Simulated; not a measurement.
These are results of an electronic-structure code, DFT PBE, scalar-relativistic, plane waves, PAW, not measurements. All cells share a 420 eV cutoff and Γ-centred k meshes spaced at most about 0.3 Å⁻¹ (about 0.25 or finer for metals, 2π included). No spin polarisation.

All energies are static (0 K, no zero-point motion).

Compare these two cells of La4Hf2O, each relaxed at this level.

A.

```cif
data_structure
_symmetry_space_group_name_H-M 'R-3m:H'
_symmetry_Int_Tables_number 166
_cell_length_a 3.5251
_cell_length_b 3.5251
_cell_length_c 53.3269
_cell_angle_alpha 90.000
_cell_angle_beta 90.000
_cell_angle_gamma 120.000
_cell_volume 573.87
loop_
_atom_site_label
_atom_site_type_symbol
_atom_site_symmetry_multiplicity
_atom_site_Wyckoff_symbol
_atom_site_fract_x
_atom_site_fract_y
_atom_site_fract_z
_atom_site_occupancy
La1 La 6 c 0.33333 0.66667 0.30496 1
La2 La 6 c 0.66667 0.33333 0.23977 1
Hf1 Hf 6 c 0.00000 0.00000 0.18861 1
O1 O 3 a 0.00000 0.00000 0.00000 1
```

B.

```cif
data_structure
_symmetry_space_group_name_H-M 'I-42m'
_symmetry_Int_Tables_number 121
_cell_length_a 8.7620
_cell_length_b 8.7620
_cell_length_c 5.6336
_cell_angle_alpha 90.000
_cell_angle_beta 90.000
_cell_angle_gamma 90.000
_cell_volume 432.51
loop_
_atom_site_label
_atom_site_type_symbol
_atom_site_symmetry_multiplicity
_atom_site_Wyckoff_symbol
_atom_site_fract_x
_atom_site_fract_y
_atom_site_fract_z
_atom_site_occupancy
La1 La 8 i 0.65294 0.65294 0.74662 1
Hf1 Hf 4 c 0.00000 0.50000 0.50000 1
O1 O 2 a 0.00000 0.00000 0.00000 1
```

Question: Which is lower in energy, and by how much?

Answer: A is lower, by 53 meV/atom. A has space group R-3m (No. 166), 27.3 Å³/atom and no gap on its mesh; B has space group I-42m (No. 121), 30.9 Å³/atom and no gap. Counting Hf or La atoms around O (for each partner element, those within 1.25 times its shortest distance or 1.15 times the sum of covalent radii, where it is the nearest in units of that sum or under 1.3), A has O 6 and B has O 4. The denser one is the lower, and pressure would at first widen the difference. In A, La on its first site has 3 O at 2.54 Å, 9 La at 3.53–3.65 Å and 3 La at 4.03 Å; around Hf lie 3 Hf at 3.10 Å, 3 La at 3.40 Å and 6 Hf at 3.53 Å; O has 6 La at 2.54 Å; 1 more site not described. In B, La has 1 O at 2.35 Å, 4 Hf at 3.60–3.62 Å and 7 La at 3.70–3.92 Å; Hf is surrounded by 2 Hf at 2.82 Å and 8 La at 3.60–3.62 Å; O has 4 La at 2.35 Å. Both come from invented guesses. The lowest form computed isn't among them: it has space group P4/mmm (No. 123), 26.8 Å³/atom and lies 16 meV/atom below the best shown.

These runs have no spin–orbit coupling, which can matter for Hf. Cells relaxed within their symmetry can be saddle points. Some structure types and database cells were kept out of the candidates from the start, so a known form may be missing.
